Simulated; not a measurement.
# LuN (rocksalt): zero-pressure volume and bulk modulus with PBEsol

One table from this session's results is given with a row withheld; the runs are named, their logs left out.

Program: an electronic-structure code. Level of theory: DFT PBEsol, scalar-relativistic, plane waves, PAW. These are calculated values, not measurements.

1 further run of the same task is left out (for a known fault of the program).

## The system as given

Symmetry: Fm-3m, No. 225, cubic system. Conventional cell: a = 4.766 Å, b = 4.766 Å, c = 4.766 Å, α = 90.00°, β = 90.00°, γ = 90.00°. Lu (site symmetry m-3m) is surrounded by 6 N at 2.38 Å. Around N (site symmetry m-3m) lie 6 Lu at 2.38 Å.

Coordinates:

```xyz
2
Lattice="0.0000 2.3830 2.3830 2.3830 0.0000 2.3830 2.3830 2.3830 0.0000" Properties=species:S:1:pos:R:3 pbc="T T T"
Lu    2.3830    2.3830    2.3830
N     0.0000    0.0000    0.0000
```

At PBE, an earlier run found -0.50 GPa for this cell of 13.532 Å³/atom (8×8×8 mesh), a metal on this mesh.

The first run:

Contents of input.yaml:

```yaml
crystal:
  lattice:
    - [0.0, 2.3829990674, 2.3829990674]
    - [2.3829990674, 0.0, 2.3829990674]
    - [2.3829990674, 2.3829990674, 0.0]
  atoms:
    - { symbol: Lu, position: [0.5, 0.5, 0.5] }
    - { symbol: "N", position: [0.0, 0.0, 0.0] }
basis:
  ecutwfc: 420
  ecutrho_ratio: 4
kpoints:
  mp_grid: { grid: [8, 8, 8] }
hamiltonian:
  xc: pbesol
scf:
  occupations: { method: gaussian, width: 0.05 }
output:
  forces: true
  stress: true
  eigenvalues: true
```

Launch:

```bash
dft run input.yaml --threads 4 --pin off --max-ram 6144MiB --backend cpu --events-out ev --progress --plain --runs-dir out
```

Steps of the session up to this table: At the given cell; Stepping to 12.905 Å³/atom; Stepping to 12.993 Å³/atom; Volume × 0.98 of the new zero; Volume × 1.02 of the new zero; Volume × 0.96 of the new zero; Volume × 1.04 of the new zero.

One of the session's tables, all rows but one given; the rest of the session is left out.

It belongs to the step «Energy and pressure against volume». 

| volume (Å³/atom) | energy (meV/atom) | pressure (GPa) |
| --- | --- | --- |
| 12.473 | 13.03 | 8.26 |
| 12.733 | 3.17 | 3.92 |
| 12.993 | 0.00 | 0.01 |
| 13.253 | ? | ? |
| 13.513 | 11.34 | -6.73 |

Estimate the missing values for volume (Å³/atom) = 13.253.

Worked estimate for «energy (meV/atom)». A straight line through the neighbours (12.993, 0.00) and (13.513, 11.34) gives 0.00 + (11.34 − 0.00) × (13.253 − 12.993) / (13.513 − 12.993) = 5.67; a parabola fitted to 3 rows on both sides gives 2.72.

**Answer.** energy (meV/atom): 2.91; pressure (GPa): -3.53. In «energy (meV/atom)» the line misses by +2.76 and the parabola by -0.19.

Wall times with 2 atoms in the input, where recorded: PBE single point, 0.76 s; PBEsol single point (7 runs), 0.91 to 0.94 s each. They ran on 4 threads of Arm Neoverse N1. Each time covers all that its run computed. The hosts were shared with other jobs. The program was a development build.
